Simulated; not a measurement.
# What DFT gives for La$_{3}$Mg$_{2}$TaAu$_{3}$

```xyz
9
Lattice="8.0412 -0.0764 -0.0648 -4.0868 6.8966 -0.0532 -0.0353 -0.0539 4.4702" Properties=species:S:1:pos:R:3 pbc="T T T"
La    4.5800   -0.0426    4.3851
La    1.3872    2.8409    4.4117
La   -2.2924    4.2556    0.0877
Mg   -2.1212    6.7673    1.9783
Ta    3.1697    5.3362    2.1383
Mg    6.9430    1.6257    2.3685
Au   -0.0087    4.6123    2.2920
Au    3.9605    2.2880    2.2889
Au    7.9469   -0.0820    4.2069
```

Single point with r2SCAN, no spin polarisation. Cutoff 500 eV, PAW datasets, 3×3×4 Γ-centred k mesh, tetrahedron filling.

**Question.** Where is the largest force?

**Answer.** The largest is on Au9: 1.25 eV/Å, components (0.00, -0.53, 1.13). It makes 117° with the line to a nearest neighbour, Ta5 at 2.59 Å.

**Question.** What does the stress say?

**Answer.** The pressure is -5.0 GPa (compression positive), so with the atoms held at these fractions the cell would first shrink; the forces are large, so a full relaxation may end otherwise. The principal stresses -6.2, -5.6, -3.2 GPa differ, so its shape would change too.

**Question.** Describe some of the short contacts.

**Answer.** Ta–Au at 2.59 Å: least valence density 0.52 e/Å³ and ELF 0.35 there. Mg–Au at 2.70 Å: least valence density 0.19 e/Å³ and ELF 0.13 there. La–Au at 3.07 Å: least valence density 0.23 e/Å³ and ELF 0.19 there. These are pseudo-fields; inside the PAW spheres they differ from the all-electron ones.

**Question.** Is there a gap?

**Answer.** It is a metal, with about 9.1 states/eV a cell as the mean within 0.25 eV of the Fermi level, mostly La d (42 %) and Ta d (29 %).

**Question.** Is it stable against the elements?

**Answer.** -0.29 eV an atom against the elements' usual phases (free molecules for gases, crystals otherwise, with no correction for O₂ or N₂), so it is bound against them; other compounds may still compete. Relaxing would lower it.

Origin: a cell with a point defect, so it need not be a known compound. Caveats: empty levels are not fully converged; many states at the Fermi level without spin polarisation, so a magnetic state may lie lower; the k mesh is coarse if the cell is a metal; forces and stress under tetrahedra may miss the slope of the energy; f levels without a U or exact exchange are poorly placed.

Cost: the run behind this (9 atoms in its input) took 23 s (wall time) on 2 threads (processor not recorded). The program was a development build.
